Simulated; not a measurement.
# CrN (Pm-3m): further runs, part 3 of 3

Earlier steps stand in the parts before.

### Step 5. Band structure, PBE+U, collinear spin, ferromagnetic start

input.yaml reads:

```yaml
crystal:
  lattice:
    - [2.60647773, 0.0, 0.0]
    - [0.0, 2.60647773, 0.0]
    - [0.0, 0.0, 2.60647773]
  atoms:
    - { symbol: Cr, position: [0.0, 0.0, 0.0], spin: 3.0 }
    - { symbol: "N", position: [0.5, 0.5, 0.5] }
hamiltonian:
  xc: pbe
  pseudopotentials: { kind: paw }
  hubbard: { sites: [{ species: Cr, l: d, u_eff: 8.0 }] }
magnetization:
  spin_polarized: true
kpoints:
  mp_grid: { grid: [10, 10, 10] }
  band_path:
    path:
      - [[0.0, 0.0, 0.0], [0.0, 0.5, 0.0], [0.5, 0.5, 0.0], [0.0, 0.0, 0.0], [0.5, 0.5, 0.5], [0.0, 0.5, 0.0]]
      - [[0.5, 0.5, 0.0], [0.5, 0.5, 0.5]]
    npoints: 14
scf:
  occupations: { method: fermi_dirac, width: 0.05 }
  n_extra_bands: 6
output:
  forces: true
  stress: true
  eigenvalues: true
  fatbands: false
```

Potentials or basis: built-in PAW.

On the command line:

```bash
$ dft run input.yaml --threads 2 --pin off --max-ram 5632MiB --backend cpu --events-out ev --progress --plain --runs-dir out
```

Output:

```text
Warning: RAYON_NUM_THREADS=2 ignored (pool sized by the plan → 2); use --threads N
Cr: projections on atomic orbitals take those of the free atom [Ne] 3s2 3p6 3d5 4s1, of charge +0.00 (hamiltonian.pseudopotentials.projection_atoms); the dataset's partial waves leave at most 7.0e-7 of an orbital's norm unspanned inside its sphere
N: projections on atomic orbitals take those of the free atom [He] 2s2 2p3, of charge +0.00 (hamiltonian.pseudopotentials.projection_atoms); the dataset's partial waves leave at most 9.3e-9 of an orbital's norm unspanned inside its sphere
scf.n_extra_bands = 6 over 10 filled bands (N_el = 19.0): the run solves 16 bands
Engine: dft, aarch64-unknown-linux-gnu
Pseudopotentials: kind: paw
Pseudopotential: Cr, paw, valence charge 14, recommended cutoff 420 eV (normal), Cr.paw
Pseudopotential: N, paw, valence charge 5, recommended cutoff 420 eV (normal), N.paw
Functional definition: PBE
  parameter kappa = 0.804
  parameter beta = 0.06672455060314922
  exchange = pbe_x(kappa = kappa, mu = beta*pi^2/3)
  correlation = pbe_c(beta = beta)
Crystal: 2 atoms, lattice volume = 17.708 Å³
Basis set: ecut = 420 eV, 341 PW (Γ), exchange–correlation on 36×36×36 points (8 copies of the dense FFT grid, shifted against one another)
Bands: 16, of which v1, the nominal top of the filled ones, is band 10 counted from 1 (9 counted from 0)
Symmetry: 48 space group operations
Space group: Pm-3m (ITA 221), of the structure as read, at distance tolerance 2.6e-5 Å
Magnetic group: BNS 221.92 (UNI 1594), of the structure as read, at distance tolerance 2.6e-5 Å
k-points: 56 of 1000
Non-local potential: Cr, projectors of the file, l = 0: 3, l = 1: 2, l = 2: 3, l = 3: 1
Non-local potential: N, projectors of the file, l = 0: 2, l = 1: 2, l = 2: 1
PAW form: soft (Blöchl's): semilocal exchange-correlation on the pseudo side does not see the compensation charge
PAW one-centre angular grid: Cr, 590 points (default); XC on 64 Gauss nodes
PAW one-centre angular grid: N, 110 points (default); XC on 64 Gauss nodes
Initial density: superposition of atomic densities (chi_scale 0.1, normalization cell, long waves kept (reshape's long-wave potential 0.00 eV rms))
Starting moments: Σ|m| = 3 μB on 1 of 2 sites
Initial wavefunctions: pseudopotential atomic-orbital guess
Functional: x = pbe(κ = 0.804, μ = 0.2195149727645171), c = pbe(β = 0.06672455060314922)
SCF iter   1: F=—  HF=-3754.995622 eV  |F-HF|=—  |Δ(HF+E_count)|=         —  Δρ=9.44e-2 (↑3.42e-2 ↓9.44e-2)  dr2=2.32e0  dr2_m=4.24e-1  M=3.000 μB ∫|m|=3.947 μB  β_m=1.00  ethr=3.10e-3  ⟨swp⟩=3.4  Hψ=7310  notcnv=0
preconditioner: auto → none  [metal: Δε(μ)=0.047 eV  Ē_g=13.932 eV  σ=0.050 eV  W_gap=0.23  n_scr=6 (ndim 8)  ℏωp=29.3 eV  f_vac=0.000  D(μ)=1.58/eV (n_scr^D=18)  sad-step TF]
[... 11 lines left out ...]
SCF iter  11: F=-3756.017422 eV  HF=-3756.017422 eV  |F-HF|=1.70e-8  |Δ(HF+E_count)|=   9.89e-7  Δρ=1.34e-5 (↑1.34e-5 ↓5.13e-6)  dr2=1.29e-8  dr2_m=1.22e-8  M=3.010 μB ∫|m|=4.976 μB  ethr=2.83e-10  ⟨swp⟩=4.7  Hψ=6638  notcnv=0
SCF 1 converged in 11 iterations: F = -3756.017422 eV  dr2 = 1.29e-8
NSCF: frozen V_eff on 86 k-points
SCF converged after 11 iterations
Magnetization: 3.0104 μB (11.0052 up, 7.9948 down)
Absolute magnetization: 4.9759 μB (∫|ρ↑−ρ↓|, with the PAW one-centre terms)
Spin contamination: 0.7653 ħ² per cell (⟨S²⟩ above its minimum at these occupations)
Per-site moments (μB) at R_I (Å): [(3.456156056632431, 0.9311263205385888), (-0.9643686758350979, 0.9311263205385888)]
Free energy (F): -3756.017422 eV
Harris-Foulkes:  -3756.017422 eV  (|F-HF|=1.70e-8)
Internal energy: -3756.010438 eV  (E = F + TS)
E sigma→0 (E₀):  -3756.013930 eV
Entropy (-TS):   -0.006984 eV (-3.492 meV/atom)
Fermi energy:    16.312369 eV
--- Per-component energies (eV) ---
  E_band       = -136.714094
  E_kinetic    = 476.240979
  E_local      = -1385.935487  (includes V_loc(G=0)·N_el)
  E_nonlocal   = 134.237473
  E_hartree    = 586.256369
  E_xc         = -199.584739
  E_vxc        = -254.283108  (∫ρ·V_xc dr)
  E_hubbard    = 3.310471  (on-site DFT+U / exact-exchange correction)
  E_vhub       = -12.363385  (the Hubbard potential's part of the band-sum identity)
  E_paw        = -1328.343978  (= ΣΔE_a)
  E_vpaw       = -267.119383  (= ΣTr[D̂ρ^β])
  E_aug_tail   = 0.000547  (compensation charges beyond the density's cutoff)
  E_ewald      = -2042.192072
  E_smearing   = -0.006984  (= −TS)
  E_closure    = -0.000000  (closes the sum)
  Σ components = -3756.017422   (vs F -3756.017422, Δ=0.00e0)
--- Forces (eV/Å), atoms counted from 1 ---
  atom   1  Cr    -0.00000000     0.00000000     0.00000000
  atom   2  N      0.00000000     0.00000000     0.00000000
  max |Σ_I F_I| component: 3.55e-30 eV/Å
--- Stress (GPa, compression-positive) ---
       42.417179       0.000000       0.000000
       -0.000000      42.417179      -0.000000
        0.000000      -0.000000      42.417179
  P = ⅓ Tr σ = 42.4172 GPa (424.172 kbar)
--- Band table (eV; the first three rows and the last of 112) ---
  k-point 0 ↑: bands = ["-55.4186", "-26.6222", "-26.6222", "-26.6222", "0.3723", "9.5899", "9.5899", "14.9634", "14.9634", "14.9634", "16.8025", "16.8025", "16.8025", "22.6661", "32.9514", "32.9514"]
  k-point 1 ↑: bands = ["-55.4145", "-26.6670", "-26.6186", "-26.6186", "0.5421", "9.6286", "9.6481", "14.4695", "14.4695", "14.9784", "16.2508", "17.3427", "17.3427", "23.2120", "32.7989", "32.9974"]
  k-point 2 ↑: bands = ["-55.4110", "-26.7799", "-26.6090", "-26.6090", "1.0196", "9.5266", "9.8044", "13.6620", "13.6620", "15.0182", "15.4176", "18.2884", "18.2884", "24.2472", "32.3737", "32.7105"]
  k-point 55 ↓: bands = ["-51.3401", "-23.0632", "-23.0632", "-23.0632", "3.9998", "11.3954", "11.3954", "11.3954", "25.0378", "25.0378", "25.0378", "26.2297", "26.2297", "26.2297", "26.2422", "26.2422"]
Occupation matrices written to <dir>
```

bands.tsv:

```text
[... 102 lines left out ...]
9.112659	-71.581633	-43.241749	-43.241749	-43.241749	-10.527540	-7.601131	-7.601131	-7.601131	-1.678334	-1.678334	3.627617	3.627617	3.627617	7.933152	7.933152	7.933152	-67.652477	-39.375610	-39.375610	-39.375610	-12.312591	-4.916924	-4.916924	-4.916924	8.725426	8.725426	8.725426	9.917372	9.917372	9.917372	9.929848	9.929848
```

occupation_matrices:

```text
# The occupation matrices of the corrected shells as a run of the program 0.0.0 ended. An entry of
# hamiltonian.hubbard.sites starts from them by `starting_ns: <path of this file>`, where that key's refused
# combinations let it.
# Free energy -3756.017422 eV.
# projection_atom_Cr: [Ne] 3s2 3p6 3d5 4s1
# projection_atom_N: [He] 2s2 2p3
format: dft-occupation-matrices/1
state: converged
[... 19 lines left out ...]
      - [0.0, 0.0, 0.0, 5.421010862427522e-19, 0.817209481921289]
  site0_d_down:
    matrix:
      - [0.03235899282320725, 0.0, 0.0, -1.0164395367051604e-19, -2.168404344971009e-19]
      - [0.0, 0.09599702894823814, 4.336808689942018e-19, 0.0, 0.0]
      - [0.0, 2.168404344971009e-19, 0.09599702894823811, 0.0, 0.0]
      - [-1.7279472123987727e-18, 0.0, 0.0, 0.032358992823207255, -9.486769009248164e-20]
      - [-2.168404344971009e-19, 0.0, 0.0, -1.3552527156068805e-20, 0.09599702894823814]
```

Wall time 5.1 s (2 threads of Arm Neoverse N1, shared host); peak memory 0.3 GiB.

What came out:

```
Free energy            : -3756.0174 eV
Pressure               : 42.4 GPa
Band gap on the k mesh : none (metal or under the smearing width)
Net moment             : 3.01 μB per cell
Absolute moment        : 4.98 μB per cell
Site moments           : Cr +3.46; N -0.96 μB
```

Levels at the corners of the path, in eV from the Fermi level:
Spin up:
```
point  band 9  band 10  band 11  band 12  band 13  band 14
    Γ   -1.35    -1.35     0.49     0.49     0.49     6.35
    X   -3.95    -1.19    -0.34     3.77     3.77    10.01
    M   -2.51    -2.51    -1.75    -0.66     1.83     8.82
    Γ   -1.35    -1.35     0.49     0.49     0.49     6.35
    R   -1.68    -1.68     3.63     3.63     3.63     7.93
    X   -3.95    -1.19    -0.34     3.77     3.77    10.01
    M   -2.51    -2.51    -1.75    -0.66     1.83     8.82
    R   -1.68    -1.68     3.63     3.63     3.63     7.93
```
Spin down:
| point | band 6 | band 7 | band 8 | band 9 | band 10 | band 11 |
| --- | --- | --- | --- | --- | --- | --- |
| Γ | -0.94 | -0.94 | -0.94 | 4.19 | 4.19 | 7.40 |
| X | -6.78 | -1.10 | -1.10 | 5.19 | 8.21 | 8.47 |
| M | -4.92 | -4.92 | 0.07 | 4.41 | 6.30 | 6.59 |
| Γ | -0.94 | -0.94 | -0.94 | 4.19 | 4.19 | 7.40 |
| R | -4.92 | -4.92 | -4.92 | 8.73 | 8.73 | 8.73 |
| X | -6.78 | -1.10 | -1.10 | 5.19 | 8.21 | 8.47 |
| M | -4.92 | -4.92 | 0.07 | 4.41 | 6.30 | 6.59 |
| R | -4.92 | -4.92 | -4.92 | 8.73 | 8.73 | 8.73 |

Eigenvalues of the final occupation matrices:
```
  site  spin  trace               eigenvalues
site 1     1   4.39  0.82 0.82 0.82 0.97 0.97
site 1     2   0.35  0.03 0.03 0.10 0.10 0.10
```

Caveat: the magnetic or orbital state may not be the lowest; the pressure on the cell as given is tens of GPa; the pressure holds a Pulay correction of +0.5 GPa for the finite cutoff; a cell with one magnetic atom can't hold antiferromagnetic order, which such compounds often take. The state reached can hang on the start; a lower one may exist.

### Step 6. Overview

```tsv
U	gap on the mesh (eV)	pressure (GPa)	moment (μB)
Cr d U = 4 eV	none	24.4	3.00
Cr d U = 5 eV	none	28.8	3.00
Cr d U = 6 eV	none	33.4	3.00
Cr d U = 8 eV	none	42.4	3.01
```

Alike in all rows: task band structure; level PBE+U; potentials or basis built-in PAW; spin collinear, ferromagnetic start; cell as given; k mesh 10 × 10 × 10; cutoff (eV) 420; smearing fermi-dirac 0.05 eV.

Every run on the cell as given and a fine mesh finds a metal.

Caveats: the magnetic or orbital state may not be the lowest; a cell with one magnetic atom can't hold antiferromagnetic order, which such compounds often take; the pressure on the cell as given is tens of GPa (some runs).

Absolute energies hang on the potentials; compare differences alone.
